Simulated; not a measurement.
Cu₆Sn₅ with one atom moved: Field gradients at the nuclei

The cell is an entry of the Crystallography Open Database (COD), relaxed with PBE at fixed cell and then changed (atom 18 (Sn) moved by 0.10 Å).

```cif
data_structure
_symmetry_space_group_name_H-M 'P 1'
_symmetry_Int_Tables_number 1
_cell_length_a 6.6126
_cell_length_b 6.6126
_cell_length_c 9.8410
_cell_angle_alpha 97.343
_cell_angle_beta 97.343
_cell_angle_gamma 66.880
_cell_volume 391.09
loop_
_atom_site_label
_atom_site_type_symbol
_atom_site_fract_x
_atom_site_fract_y
_atom_site_fract_z
_atom_site_occupancy
Cu1 Cu 0.62973 0.57361 0.20372 1
Cu2 Cu 0.42639 0.37027 0.29628 1
Cu3 Cu 0.37027 0.42639 0.79628 1
Cu4 Cu 0.57361 0.62973 0.70372 1
Cu5 Cu 0.80241 0.81091 0.60977 1
Cu6 Cu 0.18909 0.19759 0.89023 1
Cu7 Cu 0.19759 0.18909 0.39023 1
Cu8 Cu 0.81091 0.80241 0.10977 1
Cu9 Cu 0.00000 0.00000 0.00000 1
Cu10 Cu 0.00000 0.00000 0.50000 1
Cu11 Cu 0.83927 0.16073 0.25000 1
Cu12 Cu 0.16073 0.83927 0.75000 1
Sn13 Sn 0.22941 0.55406 0.52824 1
Sn14 Sn 0.44594 0.77059 0.97176 1
Sn15 Sn 0.77059 0.44594 0.47176 1
Sn16 Sn 0.55406 0.22941 0.02824 1
Sn17 Sn 0.63095 0.94083 0.35755 1
Sn18 Sn 0.04545 0.38277 0.14245 1
Sn19 Sn 0.36905 0.05917 0.64245 1
Sn20 Sn 0.94083 0.63095 0.85755 1
Sn21 Sn 0.20109 0.79891 0.25000 1
Sn22 Sn 0.79891 0.20109 0.75000 1
```

Atom numbers follow the list; atoms alike are taken as one site, whose name carries the number of the first.

Computed with an electronic-structure code: DFT, PBE, plane waves and PAW, scalar-relativistic, 420 eV cutoff, Γ-centred 6×6×4 k-points, Fermi–Dirac smearing 0.05 eV.

V_zz is the principal component of the electric field gradient with the largest magnitude, η = (V_xx − V_yy)/V_zz and C_Q = eQV_zz/h. ν_Q = 3|C_Q|/[2I(2I − 1)].

⁶³Cu: I = 3/2, Q = -220.0 mb. Nuclear quadrupole moments: year-2017 set (Pyykkö).

```json
{"site": "Cu1", "atoms (order as listed)": "1", "first shell": "3 Cu at 2.55–2.60 Å, 6 Sn at 2.65–2.84 Å", "C_Q (MHz)": "12.1", "η": "0.50", "ν_Q (MHz)": "6.06"}
{"site": "Cu2", "atoms (order as listed)": "2", "first shell": "3 Cu at 2.55–2.60 Å, 6 Sn at 2.68–2.84 Å", "C_Q (MHz)": "12.5", "η": "0.48", "ν_Q (MHz)": "6.24"}
{"site": "Cu3", "atoms (order as listed)": "3", "first shell": "3 Cu at 2.55–2.60 Å, 6 Sn at 2.68–2.84 Å", "C_Q (MHz)": "12.4", "η": "0.48", "ν_Q (MHz)": "6.22"}
{"site": "Cu4", "atoms (order as listed)": "4", "first shell": "3 Cu at 2.55–2.60 Å, 6 Sn at 2.68–2.84 Å", "C_Q (MHz)": "12.5", "η": "0.47", "ν_Q (MHz)": "6.23"}
{"site": "Cu5", "atoms (order as listed)": "5", "first shell": "3 Cu at 2.54–2.65 Å, 6 Sn at 2.68–2.82 Å", "C_Q (MHz)": "11.8", "η": "0.50", "ν_Q (MHz)": "5.92"}
{"site": "Cu6", "atoms (order as listed)": "6", "first shell": "3 Cu at 2.54–2.65 Å, 6 Sn at 2.68–2.82 Å", "C_Q (MHz)": "11.8", "η": "0.48", "ν_Q (MHz)": "5.92"}
{"site": "Cu7", "atoms (order as listed)": "7", "first shell": "3 Cu at 2.54–2.65 Å, 6 Sn at 2.68–2.82 Å", "C_Q (MHz)": "12.0", "η": "0.50", "ν_Q (MHz)": "5.98"}
{"site": "Cu8", "atoms (order as listed)": "8", "first shell": "3 Cu at 2.54–2.65 Å, 6 Sn at 2.63–2.82 Å", "C_Q (MHz)": "11.4", "η": "0.49", "ν_Q (MHz)": "5.71"}
{"site": "Cu9", "atoms (order as listed)": "9", "first shell": "4 Cu at 2.54–2.72 Å, 6 Sn at 2.77–2.86 Å", "C_Q (MHz)": "13.6", "η": "0.70", "ν_Q (MHz)": "6.82"}
{"site": "Cu10", "atoms (order as listed)": "10", "first shell": "4 Cu at 2.54–2.72 Å, 6 Sn at 2.77–2.86 Å", "C_Q (MHz)": "13.7", "η": "0.72", "ν_Q (MHz)": "6.84"}
{"site": "Cu11", "atoms (order as listed)": "11", "first shell": "6 Cu at 2.60–2.72 Å, 5 Sn at 2.64–2.73 Å", "C_Q (MHz)": "-3.89", "η": "0.96", "ν_Q (MHz)": "1.95"}
{"site": "Cu12", "atoms (order as listed)": "12", "first shell": "6 Cu at 2.60–2.72 Å, 5 Sn at 2.64–2.73 Å", "C_Q (MHz)": "-3.91", "η": "0.89", "ν_Q (MHz)": "1.95"}
```

Sn has no stable isotope with a ground-state quadrupole moment in the table, so these sites are left out.

The run finds no gap above 0.1 eV (a metal, or nearly one), so the gradients can move by 10 % or more with the k-mesh. Without spin–orbit coupling (the program notes it for Sn) the gradients can shift by some per cent, and by up to a factor of two, as the program warns. The atoms aren't relaxed after the move (largest force 0.6 eV/Å). Where η is near 1 the sign of V_zz means little.

Timing: the run behind this (22 atoms in its input) took 6.6 min of wall time on 4 threads of Arm Neoverse V2. The command was `dft run input.yaml --threads 4 --pin off --max-ram 8192MiB --backend cpu --events-out ev --progress --plain --runs-dir out`. The host was shared, so the time is rough. The program was a development build.
